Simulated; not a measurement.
# A free layer of BeS

An exercise on one series of results from a longer session: the logs are not shown, and one member is left open.

Method: DFT PBE+D3(BJ), scalar-relativistic, plane waves, PAW.

## The system as given

The structure is trigonal, space group P3m1 (No. 156). The conventional cell has a = 3.411 Å, b = 3.411 Å, c = 28.000 Å, α = 90.00°, β = 90.00°, γ = 120.00°. Be (site symmetry 3m) has 3 S at 2.01 Å as nearest neighbours. S (site symmetry 3m) is surrounded by 3 Be at 2.01 Å.

As a file:

```cif
data_structure
_symmetry_space_group_name_H-M 'P 1'
_symmetry_Int_Tables_number 1
_cell_length_a 3.4111
_cell_length_b 3.4111
_cell_length_c 28.0000
_cell_angle_alpha 90.000
_cell_angle_beta 90.000
_cell_angle_gamma 120.000
_cell_volume 282.15
loop_
_atom_site_label
_atom_site_type_symbol
_atom_site_fract_x
_atom_site_fract_y
_atom_site_fract_z
_atom_site_occupancy
Be1 Be 0.33333 0.66667 0.50718 1
S1 S 0.66667 0.33333 0.49282 1
```

The first run:

The sheet is isolated along c: the input cuts the Coulomb interaction between periodic copies.

File input.yaml:

```yaml
crystal:
  lattice:
    - [3.4110831124, 0.0, 0.0]
    - [-1.7055415562, 2.9540846298, 0.0]
    - [0.0, 0.0, 28.0]
  atoms:
    - { symbol: Be, position: [0.3333333333, 0.6666666667, 0.5071785714] }
    - { symbol: S, position: [0.6666666667, 0.3333333333, 0.4928214286] }
  periodic: [true, true, false]
basis:
  ecutwfc: 420
kpoints:
  mp_grid: { grid: [6, 6, 1] }
hamiltonian:
  xc: pbe
  dispersion: d3bj
scf:
  occupations: { method: gaussian, width: 0.1 }
output:
  forces: true
  stress: true
  eigenvalues: true
```

Steps of the session up to this table: Quick check of gap and forces; Rough relaxation on the coarse mesh; Relaxing the plane's vectors and the atoms; Electronic structure of the layer; Biaxial strain: +2 %; Biaxial strain: -2 %; Biaxial strain: +4 %; Biaxial strain: -4 %; Biaxial strain: +7 %.

One of the session's tables, all rows but one given; the rest of the session is left out.

It belongs to the step «Response to biaxial strain». 

| strain (%) | energy (meV/cell) |
| --- | --- |
| -4 | 128.3 |
| -2 | ? |
| 0 | 0.0 |
| +2 | 27.2 |
| +4 | 103.2 |
| +7 | 292.0 |

Estimate the missing values for strain (%) = -2.

Worked estimate for «energy (meV/cell)». A straight line through the neighbours (-4, 128.3) and (0, 0.0) gives 128.3 + (0.0 − 128.3) × (-2 + 4) / (0 + 4) = 64.2; a parabola fitted to 3 rows on both sides gives 33.7.

As computed: energy (meV/cell): 30.3. In «energy (meV/cell)» the line misses by +33.9 and the parabola by +3.4.

Limits of these values: Atoms relax at each strain within the cell's symmetry; the sheet stays flat, and buckling was not tested. Warnings in the runs' records: stress scf threshold loose, structure snapped to symmetry.

Wall time of the runs with 2 atoms in the input, where recorded: PBE+D3(BJ) relaxation (5 runs), 7.9 to 11 s each; PBE+D3(BJ) cell relaxation (2 runs), 12 to 17 s each; PBE+D3(BJ) single point (2 runs), 2.9 to 65 s each. They ran on one thread (processor not recorded). Each time covers all that its run computed. The program was a development build.
